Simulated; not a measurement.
Theory: DFT PBE, scalar-relativistic, plane waves, PAW. Settings: cutoff 420 eV, Γ-centred meshes spaced at most about 0.3 Å⁻¹, and about 0.25 Å⁻¹ or finer for metals (2π included), Gaussian smearing. No spin polarisation.

These are static total energies at zero pressure.

Question: Order these relaxed structures of ScIn₃Rh by energy, lowest first, with the energy over the lowest of them.
A.

```
Sc In Rh
1.0
     4.28574   -2.88852    0.00000
     4.28574    2.88852    0.00000
    -0.02851    0.00000    9.28320
Sc In Rh
2 6 2
Direct
  0.59788 0.21756 0.25230
  0.78244 0.40212 0.74770
  0.37671 0.16896 0.92405
  0.39297 0.13980 0.57827
  0.22746 0.86810 0.24754
  0.13190 0.77254 0.75247
  0.86020 0.60703 0.42173
  0.83104 0.62329 0.07595
  0.90316 0.09684 0.50000
  0.89518 0.10482 0.00000
```

B.

```
Sc In Rh
1.0
     5.73587    0.00000    0.00000
    -2.86794    4.96741    0.00000
     0.00000    0.00000    4.85179
Sc In Rh
1 3 1
Direct
  0.00000 0.00000 0.50000
  0.50000 0.00000 0.00000
  0.00000 0.50000 0.00000
  0.50000 0.50000 0.00000
  0.00000 0.00000 0.00000
```

Answer: A (0 meV/atom), B (398 meV/atom). Forms: A C2; B P6/mmm. Counting all near atoms (those within 1.25 times the shortest distance at each site; a plus sign parts nearer from farther groups; a slash parts the counts of unlike sites): A has Sc 2+9, In 2+7/9/2+8, Rh 8; B has Sc 2, In 6, Rh 2+6. Origin: A, invented, then shaken at random and relaxed again; B, invented.

Cells relaxed within their symmetry can be saddle points. Some types were kept out of the candidates beforehand, so the set may lack a known form.
